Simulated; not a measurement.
A crystal relaxed with r2SCAN in a PAW code has space group Pm-3m (No. 221) and a = 3.477 Å.

```csv
atom,site,x,y,z
Xx,1a,0.0000,0.0000,0.0000
S,1b,0.5000,0.5000,0.5000
```

The r2SCAN gap is direct at M: 1.79 eV. The HSE06 gap is direct at M: 2.26 eV. PBE gives a direct gap of 1.34 eV at M. Meshes: r2SCAN 8×8×8, HSE06 6×6×6, PBE 8×8×8. r2SCAN's ε∞ is 5.7 in all directions.

**Question.** Which element is Xx?
A. Be
B. Sr
C. Ca
D. Ba

**Answer.** C. Xx is Ca: CaS (CsCl type). Ca is surrounded by 8 S at 3.01 Å; S is surrounded by 8 Ca at 3.01 Å.

All values are calculated for a non-magnetic cell, which may be hypothetical.

The meshes of the hybrids are coarse, so their gaps aren't converged to the digits shown.

Cost: 8 timed runs behind this (inputs of 2 atoms) took 0.79 to 37 s of wall time each (median 3.6 s), on 2 threads of AMD EPYC 7R43 (Zen 3). The hosts were shared, and the program was a development build.
